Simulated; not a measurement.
CdI₂ as a single layer and stacked, in the program: the sheet was relaxed with r2SCAN, the bulk with r2SCAN+rVV10. No spin polarisation and no zero-point or thermal terms; whether a cell exists isn't addressed.

- 1T monolayer: the sheet's in-plane cell has a = 4.290 Å, b = 4.290 Å (γ = 120.0°), and its outermost atoms lie 3.43 Å apart along the normal. Cd is surrounded by 6 I at 3.01 Å; I is surrounded by 3 Cd at 3.01 Å.
- CdCl2 type: the symmetry is R-3m (No. 166, trigonal); conventional cell a = 4.251 Å, c = 20.679 Å, 35.95 Å³ an atom. Cd is surrounded by 6 I at 2.99 Å; I is surrounded by 3 Cd at 2.99 Å.

Bulk gaps (eV; d direct, i indirect): CdCl2 type: r2SCAN 2.50 i ((-0.005, 0.156, -0.161) → F).

**Question.** What happens to the gap in the single layer?

**Answer.** r2SCAN 2.95 i (Γ–M (0.19) → M) eV. With r2SCAN that is +0.45 eV against CdCl2 type.

**Question.** How does the in-plane lattice length compare?

**Answer.** 4.290 Å in the sheet, 4.251 Å in CdCl2 type (the functionals differ).

Spin-orbit coupling is left out, which matters wherever the heavy atoms make up the band edges.

Where an edge lies off the special points, it is a point of the mesh or the k point where a search put PBE's edge or least direct gap, reused for the other functionals, whose own edges may lie a little apart.

Coordinates of k points refer to the reciprocal vectors of the primitive cell of the runs.

Cost: 9 timed runs behind this (inputs of 3 atoms) took 11 s to 2.4 min of wall time each (median 20 s), on 2 threads of AMD EPYC 7R13 (Zen 3) or Intel Xeon at 2.7 GHz, plus one NVIDIA H100 GPU for 2 of the runs. For example: PBE band structure (2 runs), 11 to 12 s each on 2 threads; r2SCAN+rVV10 relaxation, 73 s on 2 threads. This isn't a like-for-like benchmark. The hosts were shared, so the times are rough. The program was a development build.
